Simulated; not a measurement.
Molecular dynamics on a 2×2×2 supercell (24 atoms) of HfO2 (fluorite), relaxed with r2SCAN. Forces come from r2SCAN: Langevin thermostat and barostat (NPT), 100 K, steps of 3 fs. Computed, non-magnetic; the trajectory is short and the cell small, so nothing here is a converged average.

```yaml
crystal:
  lattice:
    - [0.0, 5.0583646387, 5.0583646387]
    - [5.0583646387, 0.0, 5.0583646387]
    - [5.0583646387, 5.0583646387, 0.0]
  atoms:
    - { symbol: Hf, position: [0.0, 0.0, 0.0] }
    - { symbol: O, position: [0.125, 0.125, 0.125] }
    - { symbol: O, position: [0.375, 0.375, 0.375] }
    - { symbol: Hf, position: [0.0, 0.0, 0.5] }
    - { symbol: O, position: [0.125, 0.125, 0.625] }
    - { symbol: O, position: [0.375, 0.375, 0.875] }
    - { symbol: Hf, position: [0.0, 0.5, 0.0] }
    - { symbol: O, position: [0.125, 0.625, 0.125] }
    - { symbol: O, position: [0.375, 0.875, 0.375] }
    - { symbol: Hf, position: [0.0, 0.5, 0.5] }
    - { symbol: O, position: [0.125, 0.625, 0.625] }
    - { symbol: O, position: [0.375, 0.875, 0.875] }
    - { symbol: Hf, position: [0.5, 0.0, 0.0] }
    - { symbol: O, position: [0.625, 0.125, 0.125] }
    - { symbol: O, position: [0.875, 0.375, 0.375] }
    - { symbol: Hf, position: [0.5, 0.0, 0.5] }
    - { symbol: O, position: [0.625, 0.125, 0.625] }
    - { symbol: O, position: [0.875, 0.375, 0.875] }
    - { symbol: Hf, position: [0.5, 0.5, 0.0] }
    - { symbol: O, position: [0.625, 0.625, 0.125] }
    - { symbol: O, position: [0.875, 0.875, 0.375] }
    - { symbol: Hf, position: [0.5, 0.5, 0.5] }
    - { symbol: O, position: [0.625, 0.625, 0.625] }
    - { symbol: O, position: [0.875, 0.875, 0.875] }
kpoints:
  mp_grid: { grid: [2, 2, 2] }
hamiltonian:
  xc: r2scan
scf:
  occupations: { method: fermi_dirac, width: 0.02 }
md:
  ensemble: npt_langevin
  temperature: 100
  timestep: 3.0
  n_steps: 40
  initial_velocities: maxwell_boltzmann
  seed: 9855
```

Command: `dft run input.yaml --threads 4 --pin off --max-ram 3686MiB --backend cpu --events-out ev --progress --plain --runs-dir out`. It ended after 7.6 min on 4 threads of Arm Neoverse V1, with other jobs on the host; peak host memory 2.3 GiB.

```
step  t (fs)  T (K)  free energy F from step 0 (meV/atom)  kinetic energy (meV/atom)  pressure (GPa)  volume (Å³/atom)  largest force (eV/Å)
   0       0     96                                   0.0                       12.4            0.13             10.79                  0.00
   1       3     99                                   0.6                       12.8            0.17             10.79                  0.26
   2       6    100                                   2.1                       13.0            0.22             10.79                  0.48
   3       9     90                                   4.2                       11.6            0.23             10.79                  0.66
   4      12     80                                   6.4                       10.3            0.20             10.79                  0.78
   5      15     76                                   7.9                        9.8            0.10             10.80                  0.83
   6      18     74                                   8.5                        9.6           -0.03             10.81                  0.94
   7      21     75                                   8.0                        9.7           -0.19             10.82                  1.03
   8      24     84                                   6.7                       10.8           -0.34             10.83                  1.09
   9      27     93                                   5.1                       12.0           -0.46             10.83                  1.12
  10      30     97                                   3.9                       12.5           -0.54             10.84                  1.14
  11      33    101                                   3.1                       13.0           -0.53             10.85                  1.20
  12      36    106                                   2.6                       13.7           -0.42             10.85                  1.27
  13      39    106                                   2.1                       13.7           -0.26             10.85                  1.31
  14      42    121                                   1.5                       15.6           -0.08             10.85                  1.33
  15      45    123                                   0.4                       15.9            0.11             10.85                  1.33
  16      48    142                                  -1.4                       18.4            0.35             10.86                  1.32
  17      51    168                                  -3.9                       21.7            0.57             10.86                  1.30
  18      54    184                                  -7.0                       23.8            0.79             10.87                  1.24
  19      57    206                                 -10.1                       26.6            1.06             10.88                  1.16
  20      60    226                                 -12.5                       29.2            1.37             10.89                  1.09
  21      63    225                                 -13.9                       29.0            1.71             10.89                  1.00
  22      66    227                                 -14.4                       29.4            2.07             10.90                  0.91
  23      69    222                                 -14.0                       28.6            2.43             10.92                  0.93
```

The temperature starts at 96 K, is lowest at step 6 (74 K, 18 fs) and ends at 222 K. The job's limit cut the run after 23 of 40 steps.

Positions (Å) and forces (eV/Å) at step 23:
```
cell (Å): 0.000 5.079 5.079; 5.079 0.000 5.079; 5.079 5.079 0.000
Hf   0.010  -0.038  -0.007    -0.047   0.154  -0.327
O    1.499   1.409   1.401     0.087  -0.384  -0.387
O    4.002   3.847   3.864     0.355  -0.018  -0.097
Hf   2.525   2.535   0.006     0.270  -0.268   0.536
O    3.623   3.720   1.322    -0.376  -0.505   0.025
O    6.111   6.320   3.823     0.141  -0.637   0.661
Hf   2.527  -0.040   2.566     0.317   0.560  -0.526
O    3.604   1.310   3.779    -0.182   0.335   0.074
O    6.144   3.875   6.309    -0.078  -0.020  -0.101
Hf   5.125   2.537   2.600    -0.663  -0.218  -0.467
O    6.581   3.668   3.720    -0.321   0.493   0.088
O    9.124   6.189   6.365    -0.148   0.852   0.236
Hf  -0.025   2.528   2.500     0.187   0.146   0.260
O    1.439   3.768   3.732     0.568  -0.449   0.271
O    4.000   6.221   6.378     0.263   0.504   0.163
Hf   2.579   5.076   2.498    -0.186  -0.210   0.475
O    3.581   6.421   3.793     0.200  -0.018  -0.304
O    6.107   8.939   6.318     0.660  -0.247   0.481
Hf   2.519   2.523   5.014    -0.168   0.478  -0.040
O    3.571   3.688   6.406    -0.068  -0.293  -0.034
O    6.161   6.294   8.956    -0.210   0.170  -0.161
Hf   5.061   5.107   5.127    -0.145  -0.001  -0.476
O    6.582   6.402   6.393    -0.164   0.269  -0.031
O    9.086   8.988   8.905    -0.291  -0.694  -0.319
```
